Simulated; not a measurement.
Molecular dynamics on a 2×2×2 supercell (16 atoms) of SnGe (zincblende), relaxed with r2SCAN. Forces come from r2SCAN in a plane-wave code: Langevin thermostat and barostat (NPT), 1300 K, steps of 3 fs. Classical nuclei, no spin polarisation; a few dozen steps show the first response, not equilibrium. The structure comes from a prototype and may be hypothetical.

```yaml
crystal:
  lattice:
    - [0.0, 6.131178398, 6.131178398]
    - [6.131178398, 0.0, 6.131178398]
    - [6.131178398, 6.131178398, 0.0]
  atoms:
    - { symbol: Sn, position: [0.0, 0.0, 0.0] }
    - { symbol: Ge, position: [0.125, 0.125, 0.125] }
    - { symbol: Sn, position: [0.0, 0.0, 0.5] }
    - { symbol: Ge, position: [0.125, 0.125, 0.625] }
    - { symbol: Sn, position: [0.0, 0.5, 0.0] }
    - { symbol: Ge, position: [0.125, 0.625, 0.125] }
    - { symbol: Sn, position: [0.0, 0.5, 0.5] }
    - { symbol: Ge, position: [0.125, 0.625, 0.625] }
    - { symbol: Sn, position: [0.5, 0.0, 0.0] }
    - { symbol: Ge, position: [0.625, 0.125, 0.125] }
    - { symbol: Sn, position: [0.5, 0.0, 0.5] }
    - { symbol: Ge, position: [0.625, 0.125, 0.625] }
    - { symbol: Sn, position: [0.5, 0.5, 0.0] }
    - { symbol: Ge, position: [0.625, 0.625, 0.125] }
    - { symbol: Sn, position: [0.5, 0.5, 0.5] }
    - { symbol: Ge, position: [0.625, 0.625, 0.625] }
kpoints:
  mp_grid: { grid: [2, 2, 2] }
hamiltonian:
  xc: r2scan
scf:
  occupations: { method: fermi_dirac, width: 0.112 }
md:
  ensemble: npt_langevin
  temperature: 1300
  timestep: 3.0
  n_steps: 40
  initial_velocities: maxwell_boltzmann
  seed: 5772
```

Run as `dft run input.yaml --threads 4 --pin off --max-ram 3686MiB --backend cpu --events-out ev --progress --plain --runs-dir out`. It ended after 7.7 min on 4 threads of Arm Neoverse V1 (shared host), load about 1.4 per core; peak host memory 3.3 GiB.

```
step  t (fs)  T (K)  free energy F from step 0 (meV/atom)  kinetic energy (meV/atom)  pressure (GPa)  volume (Å³/atom)  largest force (eV/Å)
   0       0   1219                                   0.0                      157.5            1.22             28.81                  0.00
   1       3   1156                                   1.2                      149.4            1.21             28.81                  0.34
   2       6   1149                                   4.7                      148.5            1.25             28.80                  0.64
   3       9   1171                                  10.2                      151.3            1.33             28.80                  0.92
   4      12   1114                                  17.3                      144.0            1.39             28.79                  1.18
   5      15   1119                                  26.0                      144.6            1.50             28.78                  1.43
   6      18   1005                                  35.9                      129.9            1.55             28.78                  1.65
   7      21    735                                  45.3                       95.0            1.50             28.78                  1.80
   8      24    621                                  53.5                       80.2            1.52             28.79                  1.93
   9      27    633                                  60.4                       81.8            1.56             28.81                  2.05
  10      30    717                                  66.1                       92.7            1.58             28.85                  2.16
  11      33    715                                  71.1                       92.4            1.53             28.90                  2.23
  12      36    655                                  75.3                       84.7            1.45             28.94                  2.29
  13      39    701                                  78.5                       90.6            1.40             28.98                  2.32
  14      42    714                                  79.7                       92.3            1.29             29.04                  2.31
  15      45    730                                  78.6                       94.3            1.13             29.11                  2.27
  16      48    948                                  75.9                      122.5            1.04             29.17                  2.19
  17      51   1038                                  72.9                      134.2            0.90             29.23                  2.06
```

The temperature starts at 1219 K, is lowest at step 8 (621 K, 24 fs) and ends at 1038 K. The thermostat hasn't had time to restore it. The atoms start on their lattice sites with kinetic energy alone, so much of it first passes into potential energy. The job's limit cut the run after 17 of 40 steps.

Positions (Å) and forces (eV/Å) at step 17:
```
cell (Å): 0.000 6.161 6.161; 6.161 0.000 6.161; 6.161 6.161 0.000
Sn   0.146  -0.011  -0.059    -0.087  -0.787   0.379
Ge   1.649   1.611   1.431    -0.063  -0.079   0.111
Sn   3.075   3.272  -0.139     0.670  -1.351   0.577
Ge   4.509   4.653   1.562     1.085   0.246  -0.495
Sn   3.084  -0.051   3.025     0.073   0.954   0.250
Ge   4.673   1.430   4.711    -1.167   0.243   0.015
Sn   5.978   3.115   3.211     0.211   0.236  -0.155
Ge   7.719   4.644   4.573    -1.220   0.749  -0.025
Sn  -0.030   3.059   2.986     0.181  -0.781   0.019
Ge   1.600   4.460   4.441    -0.474   0.451   0.978
Sn   3.133   6.134   3.197     0.498   0.200   0.302
Ge   4.712   7.699   4.682     0.085  -0.003   0.440
Sn   2.868   2.970   6.176     1.309  -0.087   0.644
Ge   4.708   4.692   7.762    -1.482  -1.343  -0.479
Sn   6.222   6.133   6.409     0.991   1.141  -1.168
Ge   7.728   7.737   8.121    -0.609   0.210  -1.391
```
